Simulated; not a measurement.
Consider a crystal of Sc₂GaN₃ in space group P-3m1 (No. 164), with Sc on 2d; Ga on 1a; N on 2d and 1b. The guess for Sc₂GaN₃ was proposed by analogy with related compounds.

Level of theory: DFT PBE, scalar-relativistic, plane waves, PAW. Cutoff 420 eV, Γ-centred mesh, Gaussian smearing, no spin polarisation.

Formation energies are uncorrected and refer to the elements' standard structures at the same level (N₂ as a molecule).

Q: Predict the relaxed structure.

A:

Space group P-3m1 (No. 164). a = 3.156 Å, b = 3.156 Å, c = 7.576 Å, α = 90.00°, β = 90.00°, γ = 120.00°
```json
{"atom": "Sc", "site": "2d", "symmetry": "3m.", "x": "0.6667", "y": "0.3333", "z": "0.3267"}
{"atom": "Ga", "site": "1a", "symmetry": "-3m.", "x": "0.0000", "y": "0.0000", "z": "0.0000"}
{"atom": "N", "site": "2d", "symmetry": "3m.", "x": "0.3333", "y": "0.6667", "z": "0.1581"}
{"atom": "N", "site": "1b", "symmetry": "-3m.", "x": "0.0000", "y": "0.0000", "z": "0.5000"}
```

Around Sc lie 6 N at 2.23–2.25 Å and 3 Ga at 3.07 Å; Ga is surrounded by 6 N at 2.18 Å and 6 Sc at 3.07 Å; around N on a site of symmetry 3m lie 3 Ga at 2.18 Å and 3 Sc at 2.23 Å; N on a site of symmetry -3m has 6 Sc at 2.25 Å. Another local minimum with the same sites may exist.

Q: Where does its energy lie, and is it a metal?

A: The formation energy is −1.232 eV/atom and the gap on the 12×12×4 mesh of the 6-atom cell is 0.84 eV. A negative formation energy is needed for stability but isn't enough: competing phases decide.

The last run used Gaussian smearing of 0.02 eV. Kohn–Sham gaps at this level usually fall short of measured ones. A later test with randomly moved atoms came back to the same energy, though modes that don't fit the test's cell weren't probed.

Of two of the runs behind this (PBE cell relaxation; inputs of 6 atoms), the shorter took 11 s of wall time and the longer 43 s, on one thread of Arm Neoverse V1. Launch command: `dft run input.yaml --threads 1 --pin off --max-ram 2560MiB --backend cpu --events-out ev --progress --plain --runs-dir out`. The hosts were shared, so the times are rough. The program was a development build.
